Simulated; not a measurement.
CrO3, single run

Input:

```yaml
crystal:
  lattice:
    - [2.4626355, 4.42312627, -0.00501528]
    - [2.45933853, -4.4212811, -0.01436935]
    - [0.02324618, -0.00627795, -5.90119058]
  atoms:
    - { symbol: Xx, position: [0.14472902, 0.46372257, 0.74968948], spin: -0.5 }
    - { symbol: O, position: [0.45945798, 0.1398657, 0.25055395], spin: -0.4 }
    - { symbol: Cr, position: [0.89459879, 0.09650275, 0.74979011], spin: 1.0 }
    - { symbol: Cr, position: [0.09901242, 0.90159172, 0.25275194], spin: 0.9 }
    - { symbol: O, position: [0.88458287, 0.88355976, 0.00056631] }
    - { symbol: O, position: [0.88486858, 0.88242917, 0.50221622] }
    - { symbol: O, position: [0.65674626, 0.20471179, 0.75168166], spin: -0.4 }
    - { symbol: O, position: [0.20898002, 0.66051717, 0.24876602], spin: -0.5 }
kpoints:
  mp_grid: { grid: [4, 4, 3], shift: [0.0, 0.0, 0.0] }
magnetization:
  spin_polarized: true
scf:
  occupations: { method: gaussian, width: 0.0271 }
  max_iter: 80
hamiltonian:
  pseudopotentials: { kind: paw }
  xc: r2scan
  hubbard: { projectors: atomic, sites: [{ species: Cr, l: d, u_eff: 6.71 }] }
basis:
  ecutwfc: 500
output:
  forces: true
  stress: true
  eigenvalues: true
```

Launch command:

```bash
dft run input.yaml --threads 1 --pin off --max-ram 2560MiB --backend cpu --events-out ev --progress --plain --runs-dir out
```

Origin of the cell: a strained cell with displaced atoms, so it need not be a known compound.

Output:

```
Error: YAML parse error: error: line 7 column 17: `Xx` is not an element symbol (H … Og, case-exact)
 --> <input>:7:17
  |
5 |     - [0.023246, -0.006278, -5.901191]
6 |   atoms:
7 |     - { symbol: Xx, position: [0.144729, 0.463723, 0.749689], spin: -0.5 }
  |                 ^ `Xx` is not an element symbol (H … Og, case-exact)
8 |     - { symbol: O, position: [0.459458, 0.139866, 0.250554], spin: -0.4 }
9 |     - { symbol: Cr, position: [0.894599, 0.096503, 0.749790], spin: 1.0 }
  |
```

**Question.** Why did it fail?

**Answer.** It holds an unknown element: `crystal.atoms[0].symbol` typed as Xx. The input was rejected before any iteration.

Run time: the run behind this (8 atoms in its input) lasted 0.02 s of wall time on one thread (processor not recorded). The program was a development build.
